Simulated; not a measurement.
**YbPd (CsCl type): zero-pressure volume and bulk modulus with PBEsol**

Aim: take the cell of YbPd (CsCl type) to zero pressure with PBEsol, then fit an equation of state.

Computed with an electronic-structure code (DFT PBEsol, scalar-relativistic, plane waves, PAW, unless a step's input says otherwise).

1 further run of the same task is left out (it didn't finish).

### 1 The structure to begin with

The structure is cubic, space group Pm-3m (No. 221). The conventional cell has a = 3.447 Å, b = 3.447 Å, c = 3.447 Å, α = 90.00°, β = 90.00°, γ = 90.00°. Yb (site symmetry m-3m) has 8 Pd at 2.99 Å as nearest neighbours. Around Pd (site symmetry m-3m) lie 8 Yb at 2.99 Å.

Structure file:

```cif
data_structure
_symmetry_space_group_name_H-M 'Pm-3m'
_symmetry_Int_Tables_number 221
_cell_length_a 3.4470
_cell_length_b 3.4470
_cell_length_c 3.4470
_cell_angle_alpha 90.000
_cell_angle_beta 90.000
_cell_angle_gamma 90.000
_cell_volume 40.96
loop_
_atom_site_label
_atom_site_type_symbol
_atom_site_symmetry_multiplicity
_atom_site_Wyckoff_symbol
_atom_site_fract_x
_atom_site_fract_y
_atom_site_fract_z
_atom_site_occupancy
Yb1 Yb 1 a 0.00000 0.00000 0.00000 1
Pd1 Pd 1 b 0.50000 0.50000 0.50000 1
```

At PBE, an earlier run found 3.93 GPa for this cell of 20.478 Å³/atom (8×8×8 mesh), a metal on this mesh. The cell is compressed at this level.

### 2 At the given cell

The input, input.yaml:

```yaml
crystal:
  lattice:
    - [3.4470001228, 0.0, 0.0]
    - [0.0, 3.4470001228, 0.0]
    - [0.0, 0.0, 3.4470001228]
  atoms:
    - { symbol: Yb, position: [0.0, 0.0, 0.0] }
    - { symbol: Pd, position: [0.5, 0.5, 0.5] }
basis:
  ecutwfc: 420
  ecutrho_ratio: 4
kpoints:
  mp_grid: { grid: [8, 8, 8] }
hamiltonian:
  xc: pbesol
scf:
  occupations: { method: gaussian, width: 0.05 }
output:
  forces: true
  stress: true
  eigenvalues: true
```

The run is started by

```console
dft run input.yaml --threads 4 --pin off --max-ram 6144MiB --backend cpu --events-out ev --progress --plain --runs-dir out
```

The log of the run, shortened:

```text
Warning: RAYON_NUM_THREADS=4 ignored (pool sized by the plan → 4); use --threads N
[...]
Pseudopotentials: kind: paw
Pseudopotential: Yb, paw, valence charge 24, recommended cutoff 420 eV (normal), Yb.paw
Pseudopotential: Pd, paw, valence charge 18, recommended cutoff 420 eV (normal), Pd.paw
Functional definition: PBEsol
[...]
Crystal: 2 atoms, lattice volume = 40.957 Å³
Basis set: ecut = 420 eV, 799 PW (Γ), exchange–correlation on 48×48×48 points (8 copies of the dense FFT grid, shifted against one another)
Bands: 26, of which v1, the nominal top of the filled ones, is band 21 counted from 1 (20 counted from 0)
Symmetry: 48 space group operations
Space group: Pm-3m (ITA 221), of the structure as read, at distance tolerance 3.4e-5 Å
k-points: 35 of 512
[...]
SCF iter   1: F=—  HF=-20584.663377 eV  |F-HF|=—  |Δ(HF+E_count)|=         —  Δρ=2.74e-2  dr2=3.75e-1  ethr=1.77e-3  ⟨swp⟩=5.8  Hψ=4051  notcnv=0
[...]
SCF iter   8: F=-20584.631935 eV  HF=-20584.631935 eV  |F-HF|=9.08e-9  |Δ(HF+E_count)|=   9.26e-8  Δρ=7.02e-6  dr2=2.29e-8  ethr=2.38e-10  ⟨swp⟩=9.4  Hψ=4753  notcnv=0
[...]
SCF converged after 8 iterations
Free energy (F): -20584.631935 eV
[...]
E sigma→0 (E₀):  -20584.627445 eV
Entropy (-TS):   -0.008981 eV (-4.490 meV/atom)
Fermi energy:    16.477698 eV
[...]
--- Forces (eV/Å), atoms counted from 1 ---
  atom   1  Yb    -0.00000000    -0.00000000    -0.00000000
  atom   2  Pd     0.00000000     0.00000000    -0.00000000
[...]
--- Stress (GPa, compression-positive) ---
       -1.164101      -0.000000       0.000000
        0.000000      -1.164101       0.000000
        0.000000       0.000000      -1.164101
  P = ⅓ Tr σ = -1.1641 GPa (-11.641 kbar)
--- Band table (eV; the first three rows and the last of 35) ---
  k-point 0: bands = ["-67.6899", "-34.6204", "-33.4425", "-33.4425", "-33.4425", "-6.7836", "-6.7836", "-6.7836", "10.2776", "12.6060", "12.6060", "14.1718", "14.1718", "14.1718", "16.2731", "16.2731", "16.2731", "16.2968", "16.2968", "16.2968", "16.3284", "19.3252", "19.3252", [...]
[...]
```

Wall time 0.72 s (4 threads of Arm Neoverse V2, shared host); peak memory 0.35 GiB.

Result: volume 20.478 Å³/atom, pressure -1.16 GPa, a metal on this mesh.

### 3 Stepping to 20.319 Å³/atom

Edit input.yaml of step 2 so:

```diff
@@ -2,5 +2,5 @@
   lattice:
-    - [3.4470001228, 0.0, 0.0]
-    - [0.0, 3.4470001228, 0.0]
-    - [0.0, 0.0, 3.4470001228]
+    - [3.4380599425, 0.0, 0.0]
+    - [0.0, 3.4380599425, 0.0]
+    - [0.0, 0.0, 3.4380599425]
   atoms:
```

The run is started by

```console
dft run input.yaml --threads 4 --pin off --max-ram 6144MiB --backend cpu --events-out ev --progress --plain --runs-dir out
```

The log of the run, shortened:

```text
Warning: RAYON_NUM_THREADS=4 ignored (pool sized by the plan → 4); use --threads N
[...]
[... 4 set-up lines as earlier in the session ...]
[...]
Crystal: 2 atoms, lattice volume = 40.639 Å³
Basis set: ecut = 420 eV, 799 PW (Γ), exchange–correlation on 48×48×48 points (8 copies of the dense FFT grid, shifted against one another)
Bands: 26, of which v1, the nominal top of the filled ones, is band 21 counted from 1 (20 counted from 0)
[... 2 set-up lines as earlier in the session ...]
k-points: 35 of 512
[...]
SCF iter   1: F=—  HF=-20584.664339 eV  |F-HF|=—  |Δ(HF+E_count)|=         —  Δρ=2.71e-2  dr2=3.64e-1  ethr=1.77e-3  ⟨swp⟩=5.7  Hψ=4026  notcnv=0
[...]
SCF iter   8: F=-20584.633660 eV  HF=-20584.633660 eV  |F-HF|=6.01e-9  |Δ(HF+E_count)|=   5.92e-8  Δρ=6.85e-6  dr2=1.85e-8  ethr=2.38e-10  ⟨swp⟩=9.2  Hψ=4699  notcnv=0
[...]
SCF converged after 8 iterations
Free energy (F): -20584.633660 eV
[...]
E sigma→0 (E₀):  -20584.629298 eV
Entropy (-TS):   -0.008725 eV (-4.362 meV/atom)
Fermi energy:    16.634596 eV
[...]
--- Forces (eV/Å), atoms counted from 1 ---
  atom   1  Yb    -0.00000000    -0.00000000    -0.00000000
  atom   2  Pd     0.00000000     0.00000000    -0.00000000
[...]
--- Stress (GPa, compression-positive) ---
       -0.570681       0.000000       0.000000
        0.000000      -0.570681       0.000000
        0.000000       0.000000      -0.570681
  P = ⅓ Tr σ = -0.5707 GPa (-5.707 kbar)
--- Band table (eV; the first three rows and the last of 35) ---
  k-point 0: bands = ["-67.5548", "-34.4601", "-33.3074", "-33.3074", "-33.3074", "-6.6205", "-6.6205", "-6.6205", "10.4024", "12.7201", "12.7201", "14.3070", "14.3070", "14.3070", "16.4264", "16.4264", "16.4264", "16.4506", "16.4506", "16.4506", "16.4831", "19.4862", "19.4862", [...]
[...]
```

Run time: 0.72 s. Hardware: 4 threads of Arm Neoverse V2, shared host; peak memory 0.34 GiB.

In short: volume 20.319 Å³/atom, pressure -0.57 GPa, a metal on this mesh.

### 4 Stepping to 20.173 Å³/atom

Edit input.yaml of step 3 so:

```diff
@@ -2,5 +2,5 @@
   lattice:
-    - [3.4380599425, 0.0, 0.0]
-    - [0.0, 3.4380599425, 0.0]
-    - [0.0, 0.0, 3.4380599425]
+    - [3.4297690429, 0.0, 0.0]
+    - [0.0, 3.4297690429, 0.0]
+    - [0.0, 0.0, 3.4297690429]
   atoms:
```

The run is started by

```console
dft run input.yaml --threads 4 --pin off --max-ram 6144MiB --backend cpu --events-out ev --progress --plain --runs-dir out
```

The log of the run, shortened:

```text
Warning: RAYON_NUM_THREADS=4 ignored (pool sized by the plan → 4); use --threads N
[...]
[... 4 set-up lines as earlier in the session ...]
[...]
Crystal: 2 atoms, lattice volume = 40.345 Å³
Basis set: ecut = 420 eV, 751 PW (Γ), exchange–correlation on 48×48×48 points (8 copies of the dense FFT grid, shifted against one another)
Bands: 26, of which v1, the nominal top of the filled ones, is band 21 counted from 1 (20 counted from 0)
[... 2 set-up lines as earlier in the session ...]
k-points: 35 of 512
[...]
SCF iter   1: F=—  HF=-20584.663416 eV  |F-HF|=—  |Δ(HF+E_count)|=         —  Δρ=2.66e-2  dr2=3.50e-1  ethr=1.77e-3  ⟨swp⟩=5.8  Hψ=4106  notcnv=0
[...]
SCF iter   8: F=-20584.634198 eV  HF=-20584.634198 eV  |F-HF|=1.17e-8  |Δ(HF+E_count)|=   6.95e-8  Δρ=5.91e-6  dr2=1.49e-8  ethr=2.38e-10  ⟨swp⟩=9.5  Hψ=4783  notcnv=0
[...]
SCF converged after 8 iterations
Free energy (F): -20584.634198 eV
[...]
E sigma→0 (E₀):  -20584.629960 eV
Entropy (-TS):   -0.008474 eV (-4.237 meV/atom)
Fermi energy:    16.781704 eV
[...]
--- Forces (eV/Å), atoms counted from 1 ---
  atom   1  Yb    -0.00000000    -0.00000000    -0.00000000
  atom   2  Pd     0.00000000     0.00000000     0.00000000
[...]
--- Stress (GPa, compression-positive) ---
        0.000695       0.000000       0.000000
        0.000000       0.000695       0.000000
        0.000000       0.000000       0.000695
  P = ⅓ Tr σ = 0.0007 GPa (0.007 kbar)
--- Band table (eV; the first three rows and the last of 35) ---
  k-point 0: bands = ["-67.4282", "-34.3100", "-33.1809", "-33.1809", "-33.1809", "-6.4678", "-6.4678", "-6.4678", "10.5196", "12.8268", "12.8268", "14.4337", "14.4337", "14.4337", "16.5700", "16.5700", "16.5700", "16.5946", "16.5946", "16.5946", "16.6281", "19.6371", "19.6371", [...]
[...]
```

It took 0.71 s on 4 threads of Arm Neoverse V2, shared host; peak memory 0.35 GiB.

In short: volume 20.173 Å³/atom, pressure 0.00 GPa, no gap.

### 5 Volume × 0.98 of the new zero

Edit input.yaml of step 4 so:

```diff
@@ -2,5 +2,5 @@
   lattice:
-    - [3.4297690429, 0.0, 0.0]
-    - [0.0, 3.4297690429, 0.0]
-    - [0.0, 0.0, 3.4297690429]
+    - [3.4067497651, 0.0, 0.0]
+    - [0.0, 3.4067497651, 0.0]
+    - [0.0, 0.0, 3.4067497651]
   atoms:
```

The run is started by

```console
dft run input.yaml --threads 4 --pin off --max-ram 6144MiB --backend cpu --events-out ev --progress --plain --runs-dir out
```

The log of the run, shortened:

```text
Warning: RAYON_NUM_THREADS=4 ignored (pool sized by the plan → 4); use --threads N
[...]
[... 4 set-up lines as earlier in the session ...]
[...]
Crystal: 2 atoms, lattice volume = 39.539 Å³
Basis set: ecut = 420 eV, 751 PW (Γ), exchange–correlation on 48×48×48 points (8 copies of the dense FFT grid, shifted against one another)
Bands: 26, of which v1, the nominal top of the filled ones, is band 21 counted from 1 (20 counted from 0)
[... 2 set-up lines as earlier in the session ...]
k-points: 35 of 512
[...]
SCF iter   1: F=—  HF=-20584.656866 eV  |F-HF|=—  |Δ(HF+E_count)|=         —  Δρ=2.51e-2  dr2=3.08e-1  ethr=1.77e-3  ⟨swp⟩=5.7  Hψ=4061  notcnv=0
[...]
SCF iter   8: F=-20584.629988 eV  HF=-20584.629988 eV  |F-HF|=8.12e-9  |Δ(HF+E_count)|=   3.67e-8  Δρ=5.16e-6  dr2=1.01e-8  ethr=1.88e-10  ⟨swp⟩=5.1  Hψ=3678  notcnv=0
[...]
SCF converged after 8 iterations
Free energy (F): -20584.629988 eV
[...]
E sigma→0 (E₀):  -20584.626080 eV
Entropy (-TS):   -0.007815 eV (-3.907 meV/atom)
Fermi energy:    17.198496 eV
[...]
--- Forces (eV/Å), atoms counted from 1 ---
  atom   1  Yb    -0.00000000     0.00000000     0.00000000
  atom   2  Pd     0.00000000    -0.00000000     0.00000000
[...]
--- Stress (GPa, compression-positive) ---
        1.703811       0.000000       0.000000
        0.000000       1.703811       0.000000
        0.000000       0.000000       1.703811
  P = ⅓ Tr σ = 1.7038 GPa (17.038 kbar)
--- Band table (eV; the first three rows and the last of 35) ---
  k-point 0: bands = ["-67.0703", "-33.8859", "-32.8232", "-32.8232", "-32.8232", "-6.0364", "-6.0364", "-6.0364", "10.8518", "13.1281", "13.1281", "14.7915", "14.7915", "14.7915", "16.9767", "16.9767", "16.9767", "17.0027", "17.0027", "17.0027", "17.0386", "20.0634", "20.0634", [...]
[...]
```

Wall time 0.76 s (4 threads of Arm Neoverse V2, shared host); peak memory 0.34 GiB.

This gives: volume 19.769 Å³/atom, pressure 1.70 GPa, no gap.

### 6 Volume × 1.02 of the new zero

Edit input.yaml of step 5 so:

```diff
@@ -2,5 +2,5 @@
   lattice:
-    - [3.4067497651, 0.0, 0.0]
-    - [0.0, 3.4067497651, 0.0]
-    - [0.0, 0.0, 3.4067497651]
+    - [3.4524834071, 0.0, 0.0]
+    - [0.0, 3.4524834071, 0.0]
+    - [0.0, 0.0, 3.4524834071]
   atoms:
```

The run is started by

```console
dft run input.yaml --threads 4 --pin off --max-ram 6144MiB --backend cpu --events-out ev --progress --plain --runs-dir out
```

The log of the run, shortened:

```text
Warning: RAYON_NUM_THREADS=4 ignored (pool sized by the plan → 4); use --threads N
[...]
[... 4 set-up lines as earlier in the session ...]
[...]
Crystal: 2 atoms, lattice volume = 41.152 Å³
Basis set: ecut = 420 eV, 799 PW (Γ), exchange–correlation on 48×48×48 points (8 copies of the dense FFT grid, shifted against one another)
Bands: 26, of which v1, the nominal top of the filled ones, is band 21 counted from 1 (20 counted from 0)
[... 1 set-up line as earlier in the session ...]
Space group: Pm-3m (ITA 221), of the structure as read, at distance tolerance 3.5e-5 Å
k-points: 35 of 512
[...]
SCF iter   1: F=—  HF=-20584.662257 eV  |F-HF|=—  |Δ(HF+E_count)|=         —  Δρ=2.76e-2  dr2=3.82e-1  ethr=1.77e-3  ⟨swp⟩=5.8  Hψ=4005  notcnv=0
[...]
SCF iter   8: F=-20584.630303 eV  HF=-20584.630303 eV  |F-HF|=1.93e-8  |Δ(HF+E_count)|=   4.00e-8  Δρ=8.78e-6  dr2=3.46e-8  ethr=2.38e-10  ⟨swp⟩=9.0  Hψ=4740  notcnv=0
[...]
SCF converged after 8 iterations
Free energy (F): -20584.630303 eV
[...]
E sigma→0 (E₀):  -20584.625740 eV
Entropy (-TS):   -0.009127 eV (-4.563 meV/atom)
Fermi energy:    16.382325 eV
[...]
--- Forces (eV/Å), atoms counted from 1 ---
  atom   1  Yb    -0.00000000     0.00000000     0.00000000
  atom   2  Pd     0.00000000    -0.00000000     0.00000000
[...]
--- Stress (GPa, compression-positive) ---
       -1.516683       0.000000       0.000000
        0.000000      -1.516683       0.000000
        0.000000       0.000000      -1.516683
  P = ⅓ Tr σ = -1.5167 GPa (-15.167 kbar)
--- Band table (eV; the first three rows and the last of 35) ---
  k-point 0: bands = ["-67.7722", "-34.7180", "-33.5247", "-33.5247", "-33.5247", "-6.8828", "-6.8828", "-6.8828", "10.2018", "12.5365", "12.5365", "14.0895", "14.0895", "14.0895", "16.1799", "16.1799", "16.1799", "16.2033", "16.2033", "16.2033", "16.2343", "19.2272", "19.2272", [...]
[...]
```

It took 0.73 s on 4 threads of Arm Neoverse V2, shared host; peak memory 0.35 GiB.

In short: volume 20.576 Å³/atom, pressure -1.52 GPa, a metal on this mesh.

### 7 Volume × 0.96 of the new zero

Edit input.yaml of step 6 so:

```diff
@@ -2,5 +2,5 @@
   lattice:
-    - [3.4524834071, 0.0, 0.0]
-    - [0.0, 3.4524834071, 0.0]
-    - [0.0, 0.0, 3.4524834071]
+    - [3.3834151303, 0.0, 0.0]
+    - [0.0, 3.3834151303, 0.0]
+    - [0.0, 0.0, 3.3834151303]
   atoms:
```

The run is started by

```console
dft run input.yaml --threads 4 --pin off --max-ram 6144MiB --backend cpu --events-out ev --progress --plain --runs-dir out
```

The log of the run, shortened:

```text
Warning: RAYON_NUM_THREADS=4 ignored (pool sized by the plan → 4); use --threads N
[...]
[... 4 set-up lines as earlier in the session ...]
[...]
Crystal: 2 atoms, lattice volume = 38.732 Å³
Basis set: ecut = 420 eV, 739 PW (Γ), exchange–correlation on 48×48×48 points (8 copies of the dense FFT grid, shifted against one another)
Bands: 26, of which v1, the nominal top of the filled ones, is band 21 counted from 1 (20 counted from 0)
[... 2 set-up lines as earlier in the session ...]
k-points: 35 of 512
[...]
SCF iter   1: F=—  HF=-20584.640806 eV  |F-HF|=—  |Δ(HF+E_count)|=         —  Δρ=2.32e-2  dr2=2.62e-1  ethr=1.77e-3  ⟨swp⟩=5.8  Hψ=4067  notcnv=0
[...]
SCF iter   7: F=-20584.616688 eV  HF=-20584.616688 eV  |F-HF|=5.65e-8  |Δ(HF+E_count)|=   7.97e-8  Δρ=1.70e-5  dr2=8.34e-8  ethr=2.38e-10  ⟨swp⟩=9.3  Hψ=6053  notcnv=0
[...]
SCF converged after 7 iterations
Free energy (F): -20584.616688 eV
[...]
E sigma→0 (E₀):  -20584.613007 eV
Entropy (-TS):   -0.007361 eV (-3.681 meV/atom)
Fermi energy:    17.632754 eV
[...]
--- Forces (eV/Å), atoms counted from 1 ---
  atom   1  Yb    -0.00000000     0.00000000    -0.00000000
  atom   2  Pd     0.00000000    -0.00000000     0.00000000
[...]
--- Stress (GPa, compression-positive) ---
        3.609335       0.000000       0.000000
        0.000000       3.609335       0.000000
        0.000000       0.000000       3.609335
  P = ⅓ Tr σ = 3.6093 GPa (36.093 kbar)
--- Band table (eV; the first three rows and the last of 35) ---
  k-point 0: bands = ["-66.6977", "-33.4453", "-32.4510", "-32.4510", "-32.4510", "-5.5882", "-5.5882", "-5.5882", "11.1996", "13.4409", "13.4409", "15.1638", "15.1638", "15.1638", "17.4003", "17.4003", "17.4003", "17.4278", "17.4278", "17.4278", "17.4662", "20.5069", "20.5069", [...]
[...]
```

Wall time 0.72 s (4 threads of Arm Neoverse V2, shared host); peak memory 0.34 GiB.

Result: volume 19.366 Å³/atom, pressure 3.61 GPa, metallic.

### 8 Volume × 1.04 of the new zero

Edit input.yaml of step 7 so:

```diff
@@ -2,5 +2,5 @@
   lattice:
-    - [3.3834151303, 0.0, 0.0]
-    - [0.0, 3.3834151303, 0.0]
-    - [0.0, 0.0, 3.3834151303]
+    - [3.4749027587, 0.0, 0.0]
+    - [0.0, 3.4749027587, 0.0]
+    - [0.0, 0.0, 3.4749027587]
   atoms:
```

The run is started by

```console
dft run input.yaml --threads 4 --pin off --max-ram 6144MiB --backend cpu --events-out ev --progress --plain --runs-dir out
```

The log of the run, shortened:

```text
Warning: RAYON_NUM_THREADS=4 ignored (pool sized by the plan → 4); use --threads N
[...]
[... 4 set-up lines as earlier in the session ...]
[...]
Crystal: 2 atoms, lattice volume = 41.959 Å³
Basis set: ecut = 420 eV, 799 PW (Γ), exchange–correlation on 48×48×48 points (8 copies of the dense FFT grid, shifted against one another)
Bands: 26, of which v1, the nominal top of the filled ones, is band 21 counted from 1 (20 counted from 0)
[... 2 set-up lines as earlier in the session ...]
k-points: 35 of 512
[...]
SCF iter   1: F=—  HF=-20584.652585 eV  |F-HF|=—  |Δ(HF+E_count)|=         —  Δρ=2.81e-2  dr2=4.04e-1  ethr=1.77e-3  ⟨swp⟩=5.9  Hψ=4047  notcnv=0
[...]
SCF iter   8: F=-20584.619195 eV  HF=-20584.619195 eV  |F-HF|=4.45e-8  |Δ(HF+E_count)|=   6.13e-8  Δρ=9.83e-6  dr2=5.22e-8  ethr=2.38e-10  ⟨swp⟩=9.5  Hψ=4888  notcnv=0
[...]
SCF converged after 8 iterations
Free energy (F): -20584.619195 eV
[...]
E sigma→0 (E₀):  -20584.614381 eV
Entropy (-TS):   -0.009628 eV (-4.814 meV/atom)
Fermi energy:    15.999086 eV
[...]
--- Forces (eV/Å), atoms counted from 1 ---
  atom   1  Yb    -0.00000000     0.00000000    -0.00000000
  atom   2  Pd     0.00000000    -0.00000000     0.00000000
[...]
--- Stress (GPa, compression-positive) ---
       -2.872468       0.000000       0.000000
        0.000000      -2.872468       0.000000
        0.000000       0.000000      -2.872468
  P = ⅓ Tr σ = -2.8725 GPa (-28.725 kbar)
--- Band table (eV; the first three rows and the last of 35) ---
  k-point 0: bands = ["-68.1027", "-35.1108", "-33.8552", "-33.8552", "-33.8552", "-7.2825", "-7.2825", "-7.2825", "9.8978", "12.2567", "12.2567", "13.7585", "13.7585", "13.7585", "15.8051", "15.8051", "15.8051", "15.8275", "15.8275", "15.8275", "15.8561", "18.8327", "18.8327", "23.3437", [...]
[...]
```

Wall time 0.74 s (4 threads of Arm Neoverse V2, shared host); peak memory 0.34 GiB.

In short: volume 20.980 Å³/atom, pressure -2.87 GPa, metallic.

### 9 Energy and pressure against volume

Energies have the smearing extrapolated to zero and count from the lowest point.

| volume (Å³/atom) | energy (meV/atom) | pressure (GPa) |
| --- | --- | --- |
| 19.366 | 8.48 | 3.61 |
| 19.769 | 1.94 | 1.70 |
| 20.173 | 0.00 | 0.00 |
| 20.576 | 2.11 | -1.52 |
| 20.980 | 7.79 | -2.87 |

volume (Å³/atom), energy (meV/atom) and a bar:
```
    19.37        8.5 ##############################
    19.77        1.9 #######
    20.17        0.0 
    20.58        2.1 #######
    20.98        7.8 ############################
```

### 10 Summary of results

| quantity | value |
| --- | --- |
| V0 | 20.156 Å³/atom |
| B0 | 81 GPa |
| gap on the mesh | none (metal) |
| time in all | 5.1 s |

What this shows: PBEsol puts the minimum at 20.16 Å³/atom, -1.6 % from the cell given, which stood at 3.9 GPa under PBE, with a bulk modulus of 81 GPa. The PAW datasets were made for PBE. Spin polarisation wasn't allowed in this run. No U acts on the 4f shell, so its levels can lie too near the Fermi level. Spin–orbit coupling is left out, though the cell holds Yb; it splits the 4f levels.
